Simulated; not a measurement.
An input for a plane-wave PAW code:

```yaml
crystal:
  lattice:
    - [2.2081453773, 1.274873328, 7.9950189893]
    - [-2.2081453773, 1.274873328, 7.9950189893]
    - [0.0, -2.549746656, 7.9950189893]
  atoms:
    - { symbol: Cs, position: [0.5, 0.5, 0.5] }
    - { symbol: Ac, position: [0.0, 0.0, 0.0] }
    - { symbol: S, position: [0.2699256193, 0.2699256193, 0.2699256193] }
    - { symbol: S, position: [0.7300743807, 0.7300743807, 0.7300743807] }
basis:
  ecutwfc: 600
  ecutrho_ratio: 5
kpoints:
  mp_grid: { grid: [6, 6, 6] }
hamiltonian:
  xc: pbesol
scf:
  occupations: { method: gaussian, width: 0.05 }
output:
  forces: true
  stress: true
  eigenvalues: true
relax:
  f_tol: 0.04
  max_steps: 40
  cell: { stress_tol: 0.4, fix: [volume] }
```

The cell came from substitution into a structure type; whether the compound takes it is for experiment to say.

Output, machine lines left out:

```
Pseudopotentials: kind: paw
Pseudopotential: Cs, paw, valence charge 9, recommended cutoff 420 eV (normal), Cs.paw
Pseudopotential: Ac, paw, valence charge 21, recommended cutoff 590 eV (normal), Ac.paw
Pseudopotential: S, paw, valence charge 6, recommended cutoff 420 eV (normal), S.paw
Crystal: 4 atoms, lattice volume = 135.041 Å³
Basis set: ecut = 600 eV, 4489 PW (Γ), FFT grids on a1−a3, a2−a3, a3, exchange–correlation on 80×80×150 points (8 copies of the dense FFT grid, shifted against one another)
Bands: 26, of which v1, the nominal top of the filled ones, is band 21 counted from 1 (20 counted from 0)
Symmetry: 12 space group operations
Space group: R-3m (ITA 166), of the structure as read, at distance tolerance 5.1e-5 Å
k-points: 32 of 216
Initial density: superposition of atomic densities (chi_scale 0.1, normalization cell, long waves kept (reshape's long-wave potential 0.07 eV rms))
Initial wavefunctions: pseudopotential atomic-orbital guess
Functional: x = pbesol(κ = 0.804, μ = 0.12346), c = pbesol(β = 0.046)
```

SCF trace (energy estimate counted from the last row; the run made several SCF loops, for ionic steps, more bands or searches for a lower state, numbered loop.iteration):
```tsv
iteration	ΔE (eV)	density residual (eV)
1.1	-0.306	1.12e0
1.2	-0.028	2.65e-1
1.3	0.016	2.06e-2
1.4	0.008	1.44e-3
1.5	0.007	5.77e-5
1.6	0.006	4.18e-6
1.7	0.006	2.12e-7
1.8	0.006	2.22e-8
2.1	1.9e-03	3.86e-3
2.2	2.7e-03	8.40e-4
2.3	2.9e-03	2.64e-5
2.4	2.8e-03	1.83e-6
2.5	2.8e-03	7.17e-8
…	…	…
4.1	1.3e-04	4.05e-7
4.2	4.0e-06	1.60e-7
4.3	0.000	1.48e-8
4.4	0.000	5.43e-10
```

```
SCF converged after 4 iterations
Free energy (F): -23221.523100 eV
E sigma→0 (E₀):  -23221.523100 eV
Fermi energy:    7.515387 eV
--- Per-component energies (eV) ---
  E_band       = -737.589212
  E_kinetic    = 755.604562
  E_local      = -4876.501654  (includes V_loc(G=0)·N_el)
  E_nonlocal   = 722.515055
  E_hartree    = 1828.757255
  E_xc         = -981.040972
  E_vxc        = -527.694325  (∫ρ·V_xc dr)
  E_paw        = -17630.934893  (= ΣΔE_a)
  E_vpaw       = -469.027847  (= ΣTr[D̂ρ^β])
  E_aug_tail   = 0.000658  (compensation charges beyond the density's cutoff)
  E_ewald      = -3040.428978
  E_core_change = 0.505868  (= ΣΔE_core)
  E_smearing   =  0.000000  (= −TS)
--- Forces (eV/Å), atoms counted from 1 ---
  atom   1  Cs     0.00000000     0.00000000     0.00000000
  atom   2  Ac     0.00000000     0.00000000     0.00000000
  atom   3  S      0.00000000     0.00000000     0.00016066
  atom   4  S      0.00000000     0.00000000    -0.00016066
--- Stress (GPa, compression-positive) ---
        0.053174       0.000000       0.000000
        0.000000       0.053174       0.000000
        0.000000       0.000000       0.028505
  P = ⅓ Tr σ = 0.0450 GPa (0.450 kbar)
--- Relaxed structure (3 steps of the walk, 3 accepted, 1 SCFs on fresh bases) ---
  F+E_penalty+E_count = -23221.52309968 eV   max|allowed force component| = 1.607e-4 eV/Å   (the final SCF, on the basis selected at the relaxed cell)
  cell:  # Å, volume = 135.0409 Å³
    - [2.21200, 1.27710, 7.96716]
    - [-2.21200, 1.27710, 7.96716]
    - [0.00000, -2.55420, 7.96716]
  atoms:
    - { symbol: Cs, position: [0.5, 0.5, 0.5] }
    - { symbol: Ac, position: [0.00000, 0.00000, 0.00000] }
    - { symbol: S, position: [0.26865, 0.26865, 0.26865] }
    - { symbol: S, position: [0.73135, 0.73135, 0.73135] }
```

In short (PBEsol): energy lowered by 1.6 meV/atom, pressure 0.0 GPa, gap on the mesh 2.55 eV.

Total energies depend on the potentials used, so only differences within one code and one set of settings carry meaning.

Kohn–Sham gaps of semilocal functionals lie under measured ones, often by a third or more. Scalar-relativistic only: spin–orbit splittings of the heavy atoms' levels are missing.

Wall time of the runs with 4 atoms in the input: PBEsol fixed-volume relaxation, 18 s; PBEsol single point, 22 s. They ran on 4 threads (processor not recorded). Launch command: `dft run input.yaml --threads 4 --pin off --max-ram 4096MiB --backend cpu --events-out ev --progress --plain --runs-dir out`. Each time covers all that its run computed. The program was a development build.
